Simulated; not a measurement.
**Is this TiRu3O8 structure stable?**

The structure comes from a generated guess, relaxed at this level; another structure or a mixture of phases may lie lower.

The calculation used an electronic-structure code, DFT PBE, scalar-relativistic, plane waves, PAW. Plane waves to 420 eV, an 8×8×6 mesh through Γ for the 12-atom cell and 0.10 eV Gaussian smearing; no spin polarisation.

```xyz
12
Lattice="3.2650 -3.2811 0.0000 3.2650 3.2811 0.0000 0.0000 0.0000 5.9992" Properties=species:S:1:pos:R:3 pbc="T T T"
Ti    0.0000    0.0000    2.9996
Ru    0.0000    0.0000    0.0000
Ru    3.2650    0.0000    1.4527
Ru    3.2650    0.0000    4.5465
O     4.6148    0.0000    0.0000
O     4.4993    0.0000    2.9996
O     3.2650   -1.9735    1.5265
O     3.2650   -1.9735    4.4727
O     1.9151    0.0000    0.0000
O     2.0306    0.0000    2.9996
O     3.2650    1.9735    1.5265
O     3.2650    1.9735    4.4727
```

The zero of energy is the elements' standard structures at the same level (O₂ as a molecule); no fitted shifts are applied.

**Question.** These tests were run: energy against the elements; random kick, then relaxation without symmetry; phonons on a 2×2×1 q mesh. What do they show?

**Answer.**

```csv
test,result
energy against the elements,−1.47 eV/atom
"random kick, then relaxation without symmetry",returns
phonons on a 2×2×1 q mesh,imaginary modes down to 89i cm⁻¹
```

It fails one test: phonons on a 2×2×1 q mesh. So it isn't even a local minimum.

The kick test ran on a coarse mesh. The run for the phonons used an 8×8×6 k mesh and Fermi–Dirac smearing of 0.15 eV.

Wall times, where recorded: PBE single point (12 atoms), 2.1 min; PBE cell relaxation (2 runs, 12 atoms), 2.8 to 10 min each; PBE phonon run, 58 min. They ran on 4 threads of Intel Xeon at 2.5 GHz (Skylake/Cascade Lake). Launch command: `dft run input.yaml --threads 4 --pin off --max-ram 8192MiB --backend cpu --events-out ev --progress --plain --runs-dir out`. Each time covers all that its run computed. The hosts were shared, so the times are rough. The program was a development build.
